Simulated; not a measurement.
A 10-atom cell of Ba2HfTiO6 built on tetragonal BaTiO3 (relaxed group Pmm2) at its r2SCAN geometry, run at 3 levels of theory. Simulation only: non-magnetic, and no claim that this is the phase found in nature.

The PBE+SOC input:
```yaml
crystal:
  lattice:
    - [4.0993181181, 0.0, 0.0]
    - [0.0, 8.1116486618, 0.0]
    - [0.0, 0.0, 4.1576719712]
  atoms:
    - { symbol: Ba, position: [0.5, 0.241873341, 0.4183694649] }
    - { symbol: Ti, position: [0.0, 0.0, 0.8932429235] }
    - { symbol: O, position: [0.5, 0.0, 0.9323632143] }
    - { symbol: O, position: [0.0, 0.239959513, 0.938374981] }
    - { symbol: O, position: [0.0, 0.0, 0.4564523648] }
    - { symbol: Ba, position: [0.5, 0.758126659, 0.4183694649] }
    - { symbol: Hf, position: [0.0, 0.5, 0.9265278127] }
    - { symbol: O, position: [0.5, 0.5, 0.9285553608] }
    - { symbol: O, position: [0.0, 0.760040487, 0.938374981] }
    - { symbol: O, position: [0.0, 0.5, 0.429375452] }
kpoints:
  mp_grid: { grid: [6, 4, 6] }
  band_path:
    path:
      - [0.0, 0.0, 0.0]
      - [0.5, 0.0, 0.0]
      - [0.5, 0.5, 0.0]
      - [0.0, 0.5, 0.0]
      - [0.0, 0.0, 0.5]
      - [0.5, 0.0, 0.5]
      - [0.5, 0.5, 0.5]
      - [0.0, 0.5, 0.5]
      - [0.0, 0.151042, 0.0]
    npoints: 1
hamiltonian:
  xc: pbe
scf:
  occupations: { method: fixed }
  n_extra_bands: 12
magnetization:
  noncollinear: true
  spin_orbit: true
output:
  forces: true
  stress: true
  eigenvalues: true
```

Main results, then, where recorded, the levels near the gap in eV from the Fermi energy (columns number the bands from 0), one row a point of the path (Γ, X, S, Y, Z, U, R, T, Y–Γ (0.70)):
```
Crystal: 10 atoms, lattice volume = 138.252 Å³
Symmetry: 4 space group operations + 4 with time reversal
Magnetic group: BNS 25.58 (UNI 156)
```
```
Basis set: ecut = 420 eV, 2707 PW (Γ)
k-points: 48 of 144 (time reversal used)
SCF converged after 12 iterations
Free energy (F): -33570.169365 eV
Fermi energy:    10.935048 eV
--- Forces (eV/Å), atoms counted from 1 ---
  atom   1  Ba      0.00000    -0.01435    -0.01033
  atom   2  Ti      0.00000      0.00000      0.05772
  atom   3  O       0.00000      0.00000      0.03434
  atom   4  O       0.00000      0.01003      0.03540
  atom   5  O       0.00000      0.00000    -0.13532
  atom   6  Ba      0.00000      0.01435    -0.01033
  atom   7  Hf      0.00000      0.00000    -0.00729
  atom   8  O       0.00000      0.00000      0.00741
  atom   9  O       0.00000    -0.01003      0.03540
  atom  10  O       0.00000      0.00000    -0.00698
--- Stress (GPa, compression-positive) ---
        3.209721       0.000000       0.000000
        0.000000       3.156107       0.000000
        0.000000       0.000000       3.271837
  P = ⅓ Tr σ = 3.2126 GPa (32.126 kbar)
```

PBE+SOC gives an indirect gap of 2.48 eV, from U to Y–Γ (0.70 of the way from Y); the least direct gap is 2.70 eV at Γ.

r2SCAN. Against the first input these blocks differ (the band path and keys that only write files left aside):
```yaml
hamiltonian:
  xc: r2scan
scf:
  occupations: { method: fixed }
  n_extra_bands: 6
```
(magnetization left out)

```
Basis set: ecut = 500 eV, 3525 PW (Γ)
k-points: 48 of 144 (time reversal used)
SCF converged after 10 iterations
Free energy (F): -33597.496109 eV
Fermi energy:    10.615354 eV
--- Forces (eV/Å), atoms counted from 1 ---
  atom   1  Ba      0.00000    -0.00057    -0.00009
  atom   2  Ti      0.00000      0.00000      0.00479
  atom   3  O       0.00000      0.00000    -0.00193
  atom   4  O       0.00000    -0.00338      0.00043
  atom   5  O       0.00000      0.00000    -0.00073
  atom   6  Ba      0.00000      0.00057    -0.00009
  atom   7  Hf      0.00000      0.00000    -0.00408
  atom   8  O       0.00000      0.00000      0.00315
  atom   9  O       0.00000      0.00338      0.00043
  atom  10  O       0.00000      0.00000    -0.00177
--- Stress (GPa, compression-positive) ---
        0.010063       0.000000       0.000000
        0.000000      -0.008265       0.000000
        0.000000       0.000000       0.019132
  P = ⅓ Tr σ = 0.0070 GPa (0.070 kbar)
```
```tsv
band_43	band_44	band_45	band_46	band_47	band_48	band_49
-0.776	-0.396	-0.360	-0.290	2.842	2.891	3.234
-0.997	-0.923	-0.768	-0.028	3.381	3.926	4.091
-1.196	-0.877	-0.693	-0.256	3.669	3.926	4.044
-0.807	-0.772	-0.482	-0.467	2.839	3.357	3.607
-0.939	-0.569	-0.549	-0.252	3.030	3.979	4.224
-0.291	-0.211	-0.177	0.000	4.203	4.342	4.352
-0.653	-0.409	-0.285	-0.182	4.226	4.337	4.352
-0.916	-0.887	-0.686	-0.592	3.425	3.978	4.129
-0.778	-0.517	-0.366	-0.326	2.838	2.985	3.287
```

The r2SCAN gap is indirect, 2.84 eV (U to Y–Γ (0.50 of the way from Y)), below the direct gap of 3.13 eV at Γ. The mean stress is close to zero (0.01 GPa).

Task: Another run on the same cell gave
```
Basis set: ecut = 420 eV, 2707 PW (Γ)
k-points: 18 of 32 (time reversal used)
hybrid outer 1: dexx = +8.078e-2 eV, tail = 1.32e-3 eV
hybrid outer 2: dexx = +6.359e-6 eV, tail = 3.14e-7 eV, Δε = 1.33e-2 eV, ΔF = 1.82e-2 eV/Å
hybrid outer 3: dexx = +6.075e-9 eV, tail = 4.93e-9 eV, Δε = 1.71e-4 eV, ΔF = 3.35e-4 eV/Å
hybrid SCF converged: 3 outer / 16 inner (+4 warm-up)
Free energy (F): -33547.076404 eV
Fermi energy:    9.507442 eV
--- Forces (eV/Å), atoms counted from 1 ---
  atom   1  Ba      0.00000    -0.01662    -0.01741
  atom   2  Ti      0.00000      0.00000    -0.28603
  atom   3  O       0.00000      0.00000    -0.00488
  atom   4  O       0.00000    -0.21283      0.00099
  atom   5  O       0.00000      0.00000      0.33226
  atom   6  Ba      0.00000      0.01662    -0.01741
  atom   7  Hf      0.00000      0.00000    -0.01433
  atom   8  O       0.00000      0.00000      0.00893
  atom   9  O       0.00000      0.21283      0.00099
  atom  10  O       0.00000      0.00000    -0.00311
--- Stress (GPa, compression-positive) ---
       -0.969443       0.000000       0.000000
        0.000000      -1.231125       0.000000
        0.000000       0.000000      -1.130812
  P = ⅓ Tr σ = -1.1105 GPa (-11.105 kbar)
```
```tsv
band_43	band_44	band_45	band_46	band_47	band_48	band_49
-0.808	-0.421	-0.367	-0.301	4.713	4.752	5.081
-1.037	-0.978	-0.825	-0.035	5.277	5.976	6.177
-1.253	-0.949	-0.722	-0.287	5.632	5.978	6.122
-0.826	-0.761	-0.524	-0.520	4.711	5.308	5.549
-0.981	-0.603	-0.586	-0.255	4.936	6.046	6.275
-0.288	-0.210	-0.174	0.000	6.298	6.408	6.476
-0.689	-0.447	-0.280	-0.181	6.324	6.403	6.478
-1.014	-0.952	-0.716	-0.627	5.403	6.045	6.163
-0.806	-0.544	-0.383	-0.342	4.706	4.861	5.144
```
Which level of theory and mesh gave it?

Result: It is PBE0, judged by the exchange loop and the size of the gap (a near hybrid could fit too), on 4×2×4; the blocks that differ from the first input, but for the band path:
```yaml
kpoints:
  mp_grid: { grid: [4, 2, 4] }
hamiltonian:
  xc: pbe0
scf:
  occupations: { method: fixed }
  n_extra_bands: 6
```
(magnetization left out)
With PBE0 the valence top lies at U and the conduction bottom at Y–Γ (0.70 of the way from Y), 4.71 eV higher; the smallest vertical gap, at Γ, is 5.01 eV. The mean pressure at these positions is -1.1 GPa, compression counted positive. (The program warns that its thresholds are loose for a hybrid's stress.)

The hybrids run on coarser meshes, which limits their stresses and small splittings of levels.

Totals of different functionals, or with and without spin-orbit coupling, can't be compared.

Only the levels marked +SOC include spin-orbit coupling.

The meshes of the hybrids are coarse, so their gaps aren't converged to the digits shown.

Time and hardware: 6 timed runs behind this (inputs of 10 atoms) took 23 s to 3.3 min of wall time each (median 50 s), on 2 threads of AMD EPYC 7R13 (Zen 3), plus one NVIDIA H100 GPU for 2 of the runs. For example: PBE band structure, 34 s on 2 threads; r2SCAN single point, 39 s on 2 threads; PBE0 single point, 60 s on one NVIDIA H100 GPU, with 2 threads; r2SCAN relaxation, 3.2 min on 2 threads; PBE relaxation, 3.3 min on 2 threads. Launch command of the longest: `dft run input.yaml --threads 2 --pin off --max-ram 29491MiB --backend cpu --events-out ev --progress --plain --runs-dir out`. Each time covers all that its run computed. The hosts were shared, and the program was a development build.
